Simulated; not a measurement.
Computed with DFT PBE, scalar-relativistic, plane waves, PAW. Settings: cutoff 420 eV, Γ-centred meshes spaced at most about 0.3 Å⁻¹, and about 0.25 Å⁻¹ or finer for metals (2π included), Gaussian smearing. No spin polarisation.

Temperature and zero-point effects are left out.

Question: Which of these relaxed structures of Be2Se3 is the lowest in energy?
A.

```xyz
5
Lattice="1.7710 1.0225 8.4029 -1.7710 1.0225 8.4029 0.0000 -2.0450 8.4029" Properties=species:S:1:pos:R:3 pbc="T T T"
Be    0.0000    0.0000    3.5902
Be    0.0000    0.0000   15.5107
Se    0.0000    0.0000    5.8279
Se    0.0000    0.0000   19.6700
Se    0.0000    0.0000    0.0206
```

B.

```xyz
5
Lattice="3.2929 0.0000 0.0000 0.0000 3.2929 0.0000 0.0000 0.0000 8.0108" Properties=species:S:1:pos:R:3 pbc="T T T"
Be    1.6464    0.0000    1.7127
Be    0.0000    1.6464    6.2981
Se    0.0000    0.0000    0.0000
Se    1.6464    0.0000    5.3878
Se    0.0000    1.6464    2.6230
```

C.

```xyz
5
Lattice="4.5837 0.0000 0.0000 -2.2918 3.9696 0.0000 0.0000 0.0000 4.8041" Properties=species:S:1:pos:R:3 pbc="T T T"
Be    0.0000    2.6464    1.0974
Be    2.2918    1.3232    3.7066
Se    0.0000    0.0000    0.0000
Se    0.0000    2.6464    3.5346
Se    2.2918    1.3232    1.2695
```

D.

```xyz
5
Lattice="2.7766 -3.6618 0.0000 2.7766 3.6618 0.0000 -1.0017 0.0000 5.5403" Properties=species:S:1:pos:R:3 pbc="T T T"
Be    0.9390    0.0000    1.1016
Be    3.6125    0.0000    4.4386
Se    4.3601    0.0000    1.0176
Se    0.1914    0.0000    4.5226
Se    2.2757    0.0000    2.7701
```

Answer: A. The next of these, D, lies 82 meV/atom higher. Forms: A R3m; D C2/m; B P-4m2; C P-3m1. Counting Se atoms around Be (those within 1.25 times the shortest such distance or 1.15 times the sum of covalent radii, 1.27 where that leaves under three; a slash parts the counts of unlike sites): A has Be 4/6; D has Be 3; B has Be 6; C has Be 8. All come from invented guesses. The lowest form computed isn't among them: it has space group P1 (No. 1), 20.9 Å³/atom and lies 188 meV/atom below the best shown.

Weakly bound directions are ill-defined at this level, which has no dispersion term (R3m, C2/m, P-4m2), and this can change margins and order among such cells. Cells relaxed within their symmetry can be saddle points. Some structure types and database cells were kept out of the candidates from the start, so a known form may be missing.
